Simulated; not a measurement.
What strain does to LuAs (zincblende)

Zincblende LuAs, relaxed with r2SCAN. It is cubic, F-43m (No. 216); a = 6.311 Å in the conventional setting, 31.42 Å³ an atom. Lu is surrounded by 4 As at 2.73 Å; As is surrounded by 4 Lu at 2.73 Å.

The axes x, y and z are those of this cell:
```
CELL_PARAMETERS angstrom
0.00000 3.15538 3.15538
3.15538 0.00000 3.15538
3.15538 3.15538 0.00000
ATOMIC_POSITIONS crystal
Lu 0.00000 0.00000 0.00000
As 0.25000 0.25000 0.25000
```

Unstrained: The PBE gap is direct at X: 1.648 eV. r2SCAN gives a direct gap of 1.982 eV at X. With HSE06 the gap is 2.373 eV and direct, at X. Meshes: PBE 8×8×8, r2SCAN 8×8×8, HSE06 6×6×6. Strains are changes of length per length. After each strain the atoms were relaxed again with r2SCAN within the symmetry that the strain leaves, so tilts or polar shifts that break it weren't tested; points keep the names that they have in the unstrained zone. The cell comes from a prototype generator: it can be a known phase or a hypothetical one. Spin polarisation is off.

Changes of the least gap in eV (an overlap counts as a negative gap):
```json
{"strain": "uniaxial +5.25 % along z", "volume change (%)": "+5.3", "space group": "I-4m2", "PBE": "-0.142", "r2SCAN": "-0.151", "HSE06": "-0.157", "energy rise, r2SCAN (meV/atom)": "17.7"}
{"strain": "isotropic -4.2 % on every length", "volume change (%)": "-12.1", "space group": "F-43m", "PBE": "-0.205", "r2SCAN": "-0.194", "HSE06": "-0.210", "energy rise, r2SCAN (meV/atom)": "98.7"}
```

Uniaxial +5.25 % along z, other directions held. HSE06: the gap goes from 2.373 to 2.216 eV (-0.157 eV). Stress change with r2SCAN, compression positive: xx -2.38, yy -2.38, zz -3.39 GPa.

Isotropic -4.2 % on every length. HSE06: the gap goes from 2.373 to 2.163 eV (-0.210 eV). Stress change with r2SCAN, compression positive: xx +9.30, yy +9.30, zz +9.30 GPa. For HSE06, dE_g/d ln V = 1.6 eV over this step.

The runs are scalar-relativistic, without spin-orbit coupling.

The meshes of the hybrids are coarse, so their gaps aren't converged to the digits shown.

Cost: 12 timed runs behind this (inputs of 2 atoms) took 3.4 s to 4 min of wall time each (median 21 s), on 2 to 4 threads of Arm Neoverse N1 (where recorded). For example: PBE single point (2 runs), 3.4 to 7.5 s each on 4 threads; PBE band structure, 9.6 s on 2 threads; r2SCAN single point (3 runs), 8.1 to 20 s each on 2 to 4 threads; PBE relaxation, 22 s on 2 threads; r2SCAN relaxation, 27 s on 2 threads; HSE06 single point (3 runs), 1.8 to 4 min each on 2 to 4 threads. The times give a sense of scale, and aren't a controlled comparison. Some hosts were shared with other jobs. The program was a development build.
